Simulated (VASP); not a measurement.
**LaP in VASP: one cell, several levels of theory**

Aim: gap, levels, forces and stress of LaP (rocksalt) at fixed geometry. Runs: PBE, r2SCAN. The results are then set beside those of the unnamed code for the same cell.

The runs shown are made with VASP 6.6.1. PAW datasets, plane waves. No spin polarisation and no zero-point or thermal motion.

## Step 1: The cell

The cell comes from an earlier relaxation with r2SCAN in another program.

The symmetry is Fm-3m (No. 225, cubic); a = 6.075 Å in the conventional setting, 28.02 Å³ an atom. Near La stand 6 P at 3.04 Å; near P stand 6 La at 3.04 Å.

As a file:

```cif
data_structure
_symmetry_space_group_name_H-M 'P 1'
_symmetry_Int_Tables_number 1
_cell_length_a 4.2956
_cell_length_b 4.2956
_cell_length_c 4.2956
_cell_angle_alpha 60.000
_cell_angle_beta 60.000
_cell_angle_gamma 60.000
_cell_volume 56.05
loop_
_atom_site_label
_atom_site_type_symbol
_atom_site_fract_x
_atom_site_fract_y
_atom_site_fract_z
_atom_site_occupancy
La1 La 0.00000 0.00000 0.00000 1
P1 P 0.50000 0.50000 0.50000 1
```

## Step 2: PBE at this geometry

The input, INCAR:

```
ENCUT = 520.000000
SIGMA = 0.020000
EDIFF = 1.00e-07
GGA = PE
PREC = Accurate
IBRION = -1
ISIF = 2
ISMEAR = -1
NBANDS = 15
NELM = 120
NSW = 0
LASPH = .TRUE.
LCHARG = .TRUE.
LELF = .TRUE.
LWAVE = .FALSE.
LREAL = .FALSE.
```

The input, KPOINTS:

```
KPOINTS created by Atomic Simulation Environment
0
Gamma
8 8 8
0 0 0
```

The input, KPOINTS_OPT:

```
special points
7
Reciprocal
0.0000000000 0.0000000000 0.0000000000 1
0.5000000000 0.0000000000 0.5000000000 1
0.6250000000 0.2500000000 0.6250000000 1
0.3750000000 0.3750000000 0.7500000000 1
0.5000000000 0.5000000000 0.5000000000 1
0.5000000000 0.2500000000 0.7500000000 1
0.0000000000 0.5000000000 0.5000000000 1
```

The input, POSCAR:

```
La P
 1.0000000000000000
     0.0000000000000000    3.0374441023420737    3.0374441023420737
     3.0374441023420737    0.0000000000000000    3.0374441023420737
     3.0374441023420737    3.0374441023420737    0.0000000000000000
 La  P
   1   1
Cartesian
 -0.0000000000000000 -0.0000000000000000  0.0000000000000000
  3.0374441023420737  3.0374441023420737  3.0374441023420737
```

The run uses the recommended PBE PAW datasets (16 valence electrons a neutral cell).

Command:

```bash
$ mpirun -np 1 vasp_std
```

Printed to the terminal (iteration lines stand in OSZICAR):

```text
POSCAR found type information on POSCAR LaP
 POSCAR found :  2 types and       2 ions
 LDA part: xc-table for (Slater+PW92), standard interpolation
 POSCAR, INCAR and KPOINTS ok, starting setup
 FFT: planning ... GRIDC
 FFT: planning ... GRID_SOFT
 FFT: planning ... GRID
 WAVECAR not read
 entering main loop
 Start KPOINTS_OPT (optional k-point list driver)
k-point batch [1-7\7]
```

OSZICAR:

```text
N       E                     dE             d eps       ncg     rms          rms(c)
DAV:   1     0.130636774076E+03    0.13064E+03   -0.57772E+03   870   0.139E+03
DAV:   2     0.252099365467E+01   -0.12812E+03   -0.11440E+03  1068   0.197E+02
DAV:   3    -0.130822349457E+02   -0.15603E+02   -0.14861E+02  1241   0.106E+02
DAV:   4    -0.137423202154E+02   -0.66009E+00   -0.65654E+00  1587   0.176E+01
DAV:   5    -0.137777416702E+02   -0.35421E-01   -0.35417E-01  1210   0.335E+00    0.411E+00
DAV:   6    -0.134326027366E+02    0.34514E+00   -0.14723E+00  1473   0.528E+00    0.284E+00
DAV:   7    -0.134368687532E+02   -0.42660E-02   -0.94821E-02  1379   0.201E+00    0.140E+00
DAV:   8    -0.134476035655E+02   -0.10735E-01   -0.32929E-02  1375   0.181E+00    0.274E-01
DAV:   9    -0.134479025343E+02   -0.29897E-03   -0.39023E-03  1569   0.776E-01    0.198E-01
DAV:  10    -0.134478920354E+02    0.10499E-04   -0.17112E-04  1501   0.122E-01    0.651E-02
DAV:  11    -0.134478824945E+02    0.95408E-05   -0.17030E-04  1577   0.983E-02    0.211E-02
DAV:  12    -0.134478791139E+02    0.33807E-05   -0.15125E-05  1432   0.203E-02    0.532E-03
DAV:  13    -0.134478785602E+02    0.55365E-06   -0.22650E-06  1626   0.112E-02    0.185E-03
DAV:  14    -0.134478782287E+02    0.33152E-06   -0.12335E-07   714   0.265E-03    0.576E-04
DAV:  15    -0.134478781359E+02    0.92801E-07   -0.29904E-08   540   0.203E-03
   1 F= -.13447878E+02 E0= -.13447821E+02  d E =-.113722E-03
       N       E                     dE             ncg
DAV:   1     0.947647011044E+03   -0.25446E+04      218
DAV:   2     0.132858289682E+03   -0.81479E+03      250
DAV:   3     0.454707140891E+02   -0.87388E+02      294
DAV:   4     0.415737896974E+02   -0.38969E+01      382
DAV:   5     0.413299547479E+02   -0.24383E+00      271
DAV:   6     0.413212379709E+02   -0.87168E-02      374
DAV:   7     0.413209384974E+02   -0.29947E-03      284
DAV:   8     0.413209150758E+02   -0.23422E-04      381
DAV:   9     0.413209138356E+02   -0.12401E-05      263
DAV:  10     0.413209137614E+02   -0.74240E-07      273
```

The lines after F= are the extra pass for the points of KPOINTS_OPT, at fixed density; their E is not a total energy.

OUTCAR, selected sections:

```text
k-points           NKPTS =     29   k-points in BZ     NKDIM =     29   number of bands    NBANDS=     15

   NELECT =      16.0000    total number of electrons

   dimension x,y,z NGX =    32 NGY =   32 NGZ =   32
   dimension x,y,z NGXF=    64 NGYF=   64 NGZF=   64

  energy-cutoff  :      520.00
  volume of cell :       56.05
      direct lattice vectors                 reciprocal lattice vectors
     0.000000000  3.037444102  3.037444102    -0.164612083  0.164612083  0.164612083
     3.037444102  0.000000000  3.037444102     0.164612083 -0.164612083  0.164612083
     3.037444102  3.037444102  0.000000000     0.164612083  0.164612083 -0.164612083

 k-points in reciprocal lattice and weights: KPOINTS created by Atomic Simulation Env
   0.00000000  0.00000000  0.00000000       0.002
   0.12500000  0.00000000  0.00000000       0.016
   0.25000000  0.00000000  0.00000000       0.016
   0.37500000  0.00000000  0.00000000       0.016
   0.50000000  0.00000000  0.00000000       0.008
   0.12500000  0.12500000  0.00000000       0.012
   0.25000000  0.12500000  0.00000000       0.047
   0.37500000  0.12500000  0.00000000       0.047
[... 21 more k-points ...]

 E-fermi :   6.2769

 k-point     1 :       0.0000    0.0000    0.0000
  band No.  band energies     occupation
      1     -25.6162      2.00000
      2      -9.1377      2.00000
      3      -9.1377      2.00000
      4      -9.1377      2.00000
      5      -2.8692      2.00000
      6       6.3347      0.10497
      7       6.3347      0.10497
      8       6.3347      0.10497
      9       8.0438      0.00000
     10       8.0438      0.00000
     11       8.0438      0.00000
     12       8.8339      0.00000
     13       8.8581      0.00000
     14       8.8581      0.00000
     15       9.3563      0.00000

 k-point     2 :       0.1250    0.0000    0.0000
  band No.  band energies     occupation
      1     -25.6100      2.00000
      2      -9.2391      2.00000
      3      -9.1447      2.00000
      4      -9.1447      2.00000
      5      -2.6761      2.00000
      6       5.6727      2.00000
      7       5.9240      2.00000
      8       5.9240      2.00000
      9       8.0392      0.00000
     10       8.2411      0.00000
     11       8.2411      0.00000
     12       9.0198      0.00000
     13       9.0514      0.00000
     14       9.0514      0.00000
     15       9.3581      0.00000

 k-point     3 :       0.2500    0.0000    0.0000
  band No.  band energies     occupation
      1     -25.5949      2.00000
      2      -9.4674      2.00000
      3      -9.1614      2.00000
      4      -9.1614      2.00000
      5      -2.2034      2.00000
      6       4.5338      2.00000
      7       5.2624      2.00000
      8       5.2624      2.00000
      9       8.1602      0.00000
     10       8.6450      0.00000
     11       8.6450      0.00000
     12       9.1760      0.00000
     13       9.1760      0.00000
     14       9.2141      0.00000
     15       9.3624      0.00000

 k-point     4 :       0.3750    0.0000    0.0000
  band No.  band energies     occupation
      1     -25.5798      2.00000
      2      -9.6766      2.00000
      3      -9.1779      2.00000
      4      -9.1779      2.00000
      5      -1.7025      2.00000
      6       3.6185      2.00000
      7       4.7916      2.00000
      8       4.7916      2.00000
      9       8.4882      0.00000
     10       8.9003      0.00000
     11       8.9003      0.00000
     12       9.2135      0.00000
     13       9.2135      0.00000
     14       9.2892      0.00000
     15       9.3667      0.00000

 k-point     5 :       0.5000    0.0000    0.0000
  band No.  band energies     occupation
      1     -25.5735      2.00000
      2      -9.7587      2.00000
      3      -9.1847      2.00000
      4      -9.1847      2.00000
      5      -1.4781      2.00000
      6       3.2599      2.00000
      7       4.6267      2.00000
      8       4.6267      2.00000
      9       8.6933      0.00000
     10       8.9602      0.00000
     11       8.9602      0.00000
     12       9.2228      0.00000
     13       9.2228      0.00000
     14       9.3070      0.00000
     15       9.3685      0.00000

 k-point     6 :       0.1250    0.1250    0.0000
  band No.  band energies     occupation
      1     -25.6079      2.00000
      2      -9.2344      2.00000
      3      -9.1643      2.00000
      4      -9.1643      2.00000
      5      -2.6353      2.00000
      6       5.1997      2.00000
      7       6.1424      1.99759
      8       6.1424      1.99759
      9       7.5907      0.00000
     10       8.5096      0.00000
     11       8.5096      0.00000
     12       8.9156      0.00000
     13       9.0327      0.00000
     14       9.0864      0.00000
     15       9.4153      0.00000

 k-point     7 :       0.2500    0.1250    0.0000
  band No.  band energies     occupation
      1     -25.5959      2.00000
      2      -9.3988      2.00000
      3      -9.1899      2.00000
      4      -9.1784      2.00000
      5      -2.3214      2.00000
      6       4.5087      2.00000
      7       5.5958      2.00000
      8       5.7422      2.00000
      9       7.5817      0.00000
     10       8.7550      0.00000
     11       8.8205      0.00000
     12       9.0745      0.00000
     13       9.1568      0.00000
     14       9.1812      0.00000
     15       9.3861      0.00000

 k-point     8 :       0.3750    0.1250    0.0000
  band No.  band energies     occupation
      1     -25.5808      2.00000
      2      -9.5977      2.00000
      3      -9.2065      2.00000
      4      -9.2032      2.00000
      5      -1.9139      2.00000
      6       3.9265      2.00000
      7       4.9584      2.00000
      8       5.1830      2.00000
      9       7.9855      0.00000
     10       8.9046      0.00000
     11       8.9711      0.00000
     12       9.1712      0.00000
     13       9.1962      0.00000
     14       9.2704      0.00000
     15       9.3651      0.00000

 k-point     9 :       0.5000    0.1250    0.0000
  band No.  band energies     occupation
      1     -25.5716      2.00000
      2      -9.7117      2.00000
      3      -9.2325      2.00000
      4      -9.2045      2.00000
      5      -1.6397      2.00000
      6       3.5420      2.00000
      7       4.7456      2.00000
      8       4.8003      2.00000
      9       8.5243      0.00000
     10       8.9219      0.00000
     11       8.9817      0.00000
     12       9.2011      0.00000
     13       9.2109      0.00000
     14       9.2999      0.00000
     15       9.3554      0.00000

 k-point    10 :      -0.3750    0.1250    0.0000
  band No.  band energies     occupation
      1     -25.5737      2.00000
      2      -9.6873      2.00000
      3      -9.2472      2.00000
      4      -9.1851      2.00000
      5      -1.6725      2.00000
      6       3.5713      2.00000
      7       4.6997      2.00000
      8       4.9285      2.00000
      9       8.5814      0.00000
     10       8.8888      0.00000
     11       8.9329      0.00000
     12       9.1832      0.00000
     13       9.2237      0.00000
     14       9.2953      0.00000
     15       9.3514      0.00000

 k-point    11 :      -0.2500    0.1250    0.0000
  band No.  band energies     occupation
      1     -25.5858      2.00000
      2      -9.5398      2.00000
      3      -9.2349      2.00000
      4      -9.1595      2.00000
      5      -1.9984      2.00000
      6       4.0749      2.00000
      7       4.9013      2.00000
      8       5.3749      2.00000
      9       8.2586      0.00000
     10       8.6323      0.00000
     11       8.9509      0.00000
     12       9.1229      0.00000
     13       9.2174      0.00000
     14       9.2530      0.00000
     15       9.3531      0.00000

 k-point    12 :      -0.1250    0.1250    0.0000
  band No.  band energies     occupation
      1     -25.6009      2.00000
      2      -9.3524      2.00000
      3      -9.1932      2.00000
      4      -9.1427      2.00000
      5      -2.4138      2.00000
      6       4.8906      2.00000
      7       5.3641      2.00000
      8       5.8641      2.00000
      9       8.0596      0.00000
     10       8.3098      0.00000
     11       8.7434      0.00000
     12       9.0242      0.00000
     13       9.1478      0.00000
     14       9.1805      0.00000
     15       9.3618      0.00000

[... the tables of k-points 13 to 29 left out ...]

  Total       -0.3063567     -0.3063567     -0.3063567      0.0000000      0.0000000      0.0000000
  in kB       -8.7575588     -8.7575588     -8.7575588      0.0000000      0.0000000      0.0000000
  external PRESSURE =      -8.7575588 kB  Pullay stress =       0.0000000 kB

 POSITION                                       TOTAL-FORCE (eV/Angst)
 -----------------------------------------------------------------------------------
      0.00000      0.00000      0.00000         0.000000     -0.000000     -0.000000
      3.03744      3.03744      3.03744        -0.000000      0.000000      0.000000
 -----------------------------------------------------------------------------------
    total drift:                                0.000000     -0.000000     -0.000000

  FREE ENERGIE OF THE ION-ELECTRON SYSTEM (eV)
  ---------------------------------------------------
  free  energy   TOTEN  =       -13.4478781359 eV

  energy  without entropy=      -13.4477644135  energy(sigma->0) =      -13.44782127
```

Hardware: 1 MPI rank of Intel Xeon Platinum 8488C, shared host.

The levels at the points of KPOINTS_OPT are read from vasprun.xml.

Near the gap, in eV above the top of the last filled band v; c is the band after it:

```csv
point,v−1,v,c,c+1
Γ,0.00,0.00,1.71,1.71
X,-0.23,-0.23,-0.12,2.76
U,-1.11,-0.99,1.30,2.68
K,-1.11,-0.99,1.30,2.68
L,-1.71,-1.71,2.36,2.63
W,-1.09,-1.09,2.11,2.11
```

At the PBE level the bands overlap by 0.12 eV: a metal or semimetal. The pressure is -0.88 GPa; the forces vanish within 0.01 eV/Å.

Axes a, b and c in the maps are those of this run's conventional cell (a, b, c = 6.075, 6.075, 6.075 Å).

Density in a lattice plane of the grid's cell (edges 6.07 and 6.07 Å, at 0.000 of the third edge), which holds La and P.

Ten even steps from '0' (-0.40 e/Å³) to '9' (1.67 e/Å³):
```
579853233553235533235897
998632223455555432223689
765322222334443322222356
333222222233333222222233
322222222222322222222222
333222222233333222222233
443322222356765322222334
555432223689998632223455
235533235897579853233553
024543335994049953334542
235533235897579853233553
555432223689998632223455
443322222356765322222334
333222222233333222222233
322222222222322222222222
333222222233333222222233
765322222334443322222356
998632223455555432223689
579853233553235533235897
049953334542024543335994
```
Columns run along the first of these edges and rows up along the second, over one cell in 24 and 20 even steps from the bottom left corner. Atoms in the plane (fractional): La at (0.00, 0.00), La at (0.50, 0.50), P at (0.00, 0.50), P at (0.50, 1.00).

ELF in the same plane.

Ten even steps from ' ' (0.07) to '@' (0.87):
```
**##@@@@##::::**@@@@%%++--++%%@@@@**::::##@@@@##
@@@@@@@@++....++%%@@@@%%%%%%@@@@%%++....++@@@@@@
@@@@%%++..  ..==##@@@@@@@@@@@@@@##==..  ..++%%@@
==--::..      ::++****######****++::      ..::--
::::......      ......::::::....          ....::
####****++::      ..::--==--::..      ::++****##
@@@@@@@@##==..  ..++%%@@@@@@%%++..  ..==##@@@@@@
%%%%@@@@%%++....++@@@@@@@@@@@@@@++....++%%@@@@%%
--++%%@@@@**::::##@@@@##**##@@@@##::::**@@@@%%++
  ::##@@@@**::--%%@@%%++..++%%@@%%--::**@@@@##::
--++%%@@@@**::::##@@@@##**##@@@@##::::**@@@@%%++
%%%%@@@@%%++....++@@@@@@@@@@@@@@++....++%%@@@@%%
@@@@@@@@##==..  ..++%%@@@@@@%%++..  ..==##@@@@@@
####****++::      ..::--==--::..      ::++****##
::::....          ....::::::......      ......::
==--::..      ::++****######****++::      ..::--
@@@@%%++..  ..==##@@@@@@@@@@@@@@##==..  ..++%%@@
@@@@@@@@++....++%%@@@@%%%%%%@@@@%%++....++@@@@@@
**##@@@@##::::**@@@@%%++--++%%@@@@**::::##@@@@##
..++%%@@%%--::**@@@@##::  ::##@@@@**::--%%@@%%++
```
Columns run along the first of these edges and rows up along the second, over one cell in 24 and 20 even steps from the bottom left corner. Atoms in the plane (fractional): La at (0.00, 0.00), La at (0.50, 0.50), P at (0.00, 0.50), P at (0.50, 1.00).

Both are smooth fields of the valence electrons: close to the nuclei they are not physical.

Outside the cores ELF peaks at 0.84 in the shell around P, 1.0 Å from P.

[end of part 1 of 2]

Wall time of the runs with 2 atoms in the input: PBE single point, 30 s; r2SCAN single point, 78 s. They ran on one MPI rank of Intel Xeon Platinum 8488C. Each time covers all that its run computed. The machines were shared with other jobs, which can slow a run.
